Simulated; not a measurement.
All numbers below come from DFT PBE, scalar-relativistic, plane waves, PAW. All cells share a 420 eV cutoff and Γ-centred k meshes spaced about 0.3 Å⁻¹ or finer (0.25 for metals, 2π included). No spin polarisation.

Relaxed structures of ZnSi2N, with energies over the first row. Coordination counts Si or Zn atoms around N (for each partner element, those within 1.25 times its shortest distance or 1.15 times the sum of covalent radii, where it is the nearest in units of that sum or under 1.3; a plus sign parts groups by distance over the sum of covalent radii).

```csv
#,form,sites,V (Å³/atom),coordination,ΔE (meV/atom)
1,Pmm2,"Zn 1a; Si 1d, 1c; N 1b",14.8,N 2+2,0
2,P3m1,"Zn 1a; Si 1a, 1c; N 1c",13.2,N 4,106
```

A further structure, relaxed alike:

```
CELL_PARAMETERS angstrom
6.36339 0.00000 0.00000
0.00000 7.18151 0.00000
0.00000 0.00000 5.23983
ATOMIC_POSITIONS crystal
Zn 0.34753 0.17039 0.44460
Zn 0.84753 0.32961 0.44460
Zn 0.65247 0.82961 0.94460
Zn 0.15247 0.67039 0.94460
Si 0.42880 0.60024 0.52276
Si 0.06830 0.60330 0.40990
Si 0.92880 0.89976 0.52276
Si 0.56830 0.89670 0.40990
Si 0.57120 0.39976 0.02276
Si 0.93170 0.39670 0.90990
Si 0.07120 0.10024 0.02276
Si 0.43170 0.10329 0.90990
N 0.46921 0.59318 0.85774
N 0.96921 0.90682 0.85774
N 0.53079 0.40682 0.35774
N 0.03079 0.09318 0.35774
```

Q: Place it among the others.

A: It is the highest, 146 meV/atom above row 1, with space group Pna2_1 (No. 33) and 15.0 Å³/atom. Counting Si or Zn atoms around N, this cell has N 4 and row 1 has N 2+2. This cell and row 1 both hold Si–Si chains. Around Zn lie 2 N at 2.11–2.14 Å and 2 Si at 2.42–2.54 Å; Si on its first site has 2 N at 1.76–1.77 Å and 2 Si at 2.37–2.38 Å; around Si on its second site lie 2 Si at 2.37–2.38 Å and 2 Zn at 2.42–2.54 Å; N has 2 Si at 1.76–1.77 Å and 2 Zn at 2.11–2.14 Å.

No dispersion correction is applied, so the spacing and binding between layers, chains or molecules are poorly described (P3m1), and this can change margins and order among such cells. In Pmm2, P3m1 an odd number of electrons in the primitive cell allows no gap without spin; a larger cell or a magnetic state could open one. Trial moments fell under 0.15 μB along the way in Pmm2, P3m1 and Pna2_1; another start might hold them. With atoms moved at random, row 1 (by 10 meV/atom) fell into a lower structure. Row 2 and the further cell had no clear such test and can be saddle points.

Wall time of the runs, where recorded: PBE single point (6 runs, 4 to 16 atoms), 3.4 to 83 s each on one thread; PBE cell relaxation (3 runs, 4 to 16 atoms), 36 s to 4.7 min each on one thread; PBE phonon run, 3.9 min on 3 threads. They ran on Intel Xeon 6975P-C (Granite Rapids). Launch command of the longest: `dft run input.yaml --threads 1 --pin off --max-ram 2560MiB --backend cpu --events-out ev --progress --plain --runs-dir out`. This isn't a like-for-like benchmark. The hosts were shared, so the times are rough. The program was a development build.
